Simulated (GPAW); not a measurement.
Runs of GPAW 26.7.0 on GaF. It takes space group F-43m (No. 216, cubic). The conventional cell has a = 5.692 Å, b = 5.692 Å, c = 5.692 Å, α = 90.00°, β = 90.00°, γ = 90.00°. Around Ga (site symmetry -43m) lie 4 F at 2.46 Å. F (site symmetry -43m) has 4 Ga at 2.46 Å as nearest neighbours. The cell was built by a generator and needn't be a form met in nature.

```csv
level,exact-exchange share,gap on the mesh (eV)
PBEh(alpha),0.5,6.87
PBEh(alpha),0.2,(b)
PBEh(alpha),0.1,(a)
PBEh(alpha),0.35,5.84
PBE0,0.25,5.15
```

Alike in all rows: task single point; potentials or basis GPAW PAW data sets (gpaw-data 1.2.1), pw; no spin polarisation; cell as given; k mesh 3 × 3 × 3; cutoff (eV) 600; smearing fermi-dirac 0.05 eV; the mesh is coarse, so values aren't converged.

**Question.** Estimate the missing entries.

**Answer.** (a) 4.14; (b) 4.81.

Caveats: all runs use coarse meshes; exact exchange converges slowly with the k mesh, and this mesh is small; an odd mesh through Γ misses points on the zone boundary, where band edges often lie.

A k mesh can miss the band edges, and the runs leave out spin-orbit coupling on Ga.

Wall time of the runs with 2 atoms in the input: PBE0 single point, 2.1 min; PBEh(alpha) single point (4 runs), 83 s to 4.9 min each. They ran on 4 MPI ranks of Arm Neoverse V1. Each time covers all that its run computed. The hosts were shared with other jobs.
